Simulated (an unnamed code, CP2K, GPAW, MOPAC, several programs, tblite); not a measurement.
# Ga₂SbAs (ordering on zincblende) from semi-empirical methods to plane-wave DFT

An ordered 4-atom cell of Ga₂SbAs on the zincblende lattice (R3m), relaxed with r2SCAN in the unnamed code, was computed with several methods. Space group R3m (No. 160), trigonal; a = 4.181 Å, c = 20.464 Å in the conventional setting, 25.81 Å³ an atom. As is surrounded by 4 Ga at 2.45–2.53 Å; Sb is surrounded by 4 Ga at 2.60–2.65 Å; Ga is surrounded by 3 As at 2.53 Å and 1 Sb at 2.65 Å; Ga is surrounded by 1 As at 2.45 Å and 3 Sb at 2.60 Å. No spin polarisation and no zero-point or thermal motion; the cell was built from a prototype and may be hypothetical.

```
As Sb Ga
1.0
     2.09030    1.20684    6.82145
    -2.09030    1.20684    6.82145
     0.00000   -2.41367    6.82145
As Sb Ga
1 1 2
Direct
  0.00014 0.00014 0.00014
  0.50008 0.50008 0.50008
  0.62976 0.62976 0.62976
  0.12002 0.12002 0.12002
```

Gaps and times are for a single point on this cell; volume and bulk modulus come from each method's own relaxation or energy curve at fixed shape, which is too stiff where a cell has free coordinates or axes. Times are rough, from shared hosts (Arm Neoverse V1), and each method has its own mesh and cell size. A double dagger marks a value from a curve with shape and coordinates held. PM7 (MOPAC): levels, charges or heat of formation failed a check of plausibility, so no values are given. PM6 (MOPAC), PM7 (MOPAC), GFN1-xTB (tblite), GFN2-xTB (tblite) treat a cluster of cells at its zone centre, which samples few k points: where these miss a band edge, the gap comes out too large for that reason alone. Gaps from k meshes are read at a limited set of points (mesh, symmetry points, PBE's band edges), so each method's own least gap may be somewhat smaller. xTB and the PM methods were fitted mostly to molecules, and can miss a solid's gap by electronvolts. Minimal bases can be far off for gaps. d marks a direct gap, i an indirect one (no mark: not told apart), a dash a value that wasn't computed or didn't pass its checks.

```tsv
method	kind	gap (eV)	own volume (Å³/atom)	bulk modulus (GPa)	atoms computed	processor time
light PBE (260 eV and a coarse mesh)	light plane-wave	overlap 0.04	–	–	4	4 s
PBE/single zeta (GPAW)	small basis	overlap 0.01	–	–	4	–
GFN1-xTB (tblite)	tight binding	0	27.45‡	56‡	108	–
PBE	semilocal	overlap 0.04	26.87	51‡	4	26 s
PM6 (MOPAC)	semi-empirical	3.65	–	–	108	–
PBE/SZV (CP2K)	small basis	0	–	–	4	–
GFN2-xTB (tblite)	tight binding	1.27	–	–	108	–
PM7 (MOPAC)	semi-empirical	–	–	–	108	–
r2SCAN	semilocal	0	25.81	61‡	4	67 s
PBE/DZVP (CP2K)	small basis	overlap 0.04	–	–	4	–
```

Volumes against r2SCAN's: PBE +4.1 %.

With PBE and r2SCAN the bands overlap or touch, or nearly. Semilocal functionals can close a real gap, so this doesn't show a metal; small gaps of other methods may in turn close between the points read or with spin-orbit coupling, and the solid may be a semimetal.

Spin-orbit coupling is left out, which matters wherever the heavy atoms make up the band edges.
